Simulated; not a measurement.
KH (CsCl type), relaxed with r2SCAN: it is cubic, Pm-3m (No. 221); a = 3.364 Å in the conventional setting, 19.04 Å³ an atom. K has 8 H at 2.91 Å; H has 8 K at 2.91 Å. One-shot G0W0@PBE on a 6×6×6 mesh (contour deformation, no spin-orbit coupling), from a PBE gap of 2.251 eV over the mesh points (the G0W0 gap is indirect on the mesh); the number N of bands summed and the screening cutoff rise together. (Calculated; spin-unpolarised; the phase may be known or hypothetical.)

```
  N  cutoff (eV)  1000/N  G0W0 gap (eV)
 91          100  10.989          4.353
213          180   4.695          4.443
```

**Question.** Lay a straight line in 1000/N through these rows.

**Answer.** The slope is -0.0143 eV per unit of 1000/N and the intercept 4.510 eV.

**Question.** Predict the gap at N = 410 (260 eV).

**Answer.** 4.510 + (-0.0143) × 2.439 = 4.475 eV; the run gives 4.462 eV, -0.013 eV from the line.

**Question.** With that run's result added, what limit do the last two rows suggest?

**Answer.** Their slope is (4.462 − 4.443)/(2.439 − 4.695) = -0.0084, which meets 1/N = 0 at 4.48 eV, against 4.510 eV from the first line. The slope flattens, so the first line overshoots; the k mesh isn't extrapolated.

Timing: 3 timed runs behind this (inputs of 2 atoms) took 8.5 to 23 s of wall time each, on one NVIDIA H100 GPU, with 2 threads of AMD EPYC 7R13 (Zen 3). The hosts were shared, and the program was a development build.
